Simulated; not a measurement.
Relaxing Te2Au

These are results of DFT PBE, scalar-relativistic, plane waves, PAW, not measurements. Cutoff 420 eV, Γ-centred k mesh, Gaussian smearing, no spin polarisation in the final step.

Te2Au was placed on the AlB2 structure type (P6/mmm, No. 191), with Au in place of Al, Te in place of B, at a guessed volume.

```yaml
crystal:
  lattice:
    - [4.27581, 0.00000, 0.00000]
    - [-2.13791, 3.70296, 0.00000]
    - [0.00000, 0.00000, 4.61674]
  atoms:
    - { symbol: Te, position: [0.33333, 0.66667, 0.50000] }
    - { symbol: Te, position: [0.66667, 0.33333, 0.50000] }
    - { symbol: Au, position: [0.00000, 0.00000, 0.00000] }
```

Cell and atoms relax at zero pressure; the relaxation can't lower the symmetry of the start. After a coarse first stage the cell is made exact in the group found at 0.06 Å.

Formation energies are uncorrected and refer to the elements' standard structures at the same level.

Question: What does it relax into?

Answer: It keeps P6/mmm (No. 191), but not the shape of the type it started on. Conventional cell: a = 5.452 Å, c = 3.045 Å. Te has 5 Te at 3.05–3.15 Å and 6 Au at 3.50 Å; Au has 2 Au at 3.05 Å and 12 Te at 3.50 Å.

Space group P6/mmm (No. 191). a = 5.452 Å, b = 5.452 Å, c = 3.045 Å, α = 90.00°, β = 90.00°, γ = 120.00°
| atom | site | symmetry | x | y | z |
| --- | --- | --- | --- | --- | --- |
| Te | 2d | -6m2 | 0.3333 | 0.6667 | 0.5000 |
| Au | 1a | 6/mmm | 0.0000 | 0.0000 | 0.0000 |

Question: What are its volume, energy, density and gap?

Answer: The volume per atom is 26.13 Å³ and the density is 9.58 g/cm³. The energy over the elements is 0.39 eV/atom and the gap on the 12×12×14 mesh is 0 eV (a metal).

The final run used a 12×12×14 mesh on its 3-atom cell and 0.10 eV smearing. The k mesh leaves about 4 meV/atom of noise in metals. Spin–orbit coupling is left out. Symmetry constrained the relaxation, so the result can be a saddle point.

Cost: 4 runs of about 1.3 core-minutes in all, on Intel Xeon 6975P-C (Granite Rapids) (shared hosts).